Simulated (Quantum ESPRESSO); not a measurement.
**Al2BP: zone-centre phonons under several settings**

```
Al B P
1.0
     3.43099    0.00000    0.00000
    -1.71550    2.97133    0.00000
     0.00000    0.00000    6.67475
Al B P
2 1 1
Direct
  0.33333 0.66667 0.92994
  0.66667 0.33333 0.47349
  0.33333 0.66667 0.61861
  0.66667 0.33333 0.11889
```

The cell was built by a generator and needn't be a form met in nature.

All runs used Quantum ESPRESSO 7.5; potentials PseudoDojo 0.4.1 SR LDA standard; k mesh 9 × 9 × 4; no spin polarisation; cutoff 1034 eV; occupations cold, width 0.2 eV.

```csv
level,geometry,volume (Å³/atom),pressure (GPa),lowest optical mode without the field (cm⁻¹),highest optical mode without the field (cm⁻¹)
LDA,relaxed at 0 GPa,?,0.0,?,?
LDA,relaxed at 5 GPa,15.72,5.0,81,739
```

Q: What stands in the row left open?

A: Volume 16.70 Å³/atom; lowest optical mode without the field 100 cm⁻¹; highest optical mode without the field 700 cm⁻¹.

Caveats: the mesh is thin for the phonons of a metal; the cell is more than 3 GPa from zero pressure, which shifts response properties (some runs).

For the row left open. Caveat: the mesh is thin for the phonons of a metal.

Time and hardware: of two timed runs behind this (LDA phonon), the shorter took 27 min of wall time and the longer 28 min, on 4 MPI ranks of Arm Neoverse V2. The hosts were shared, so the times are rough.
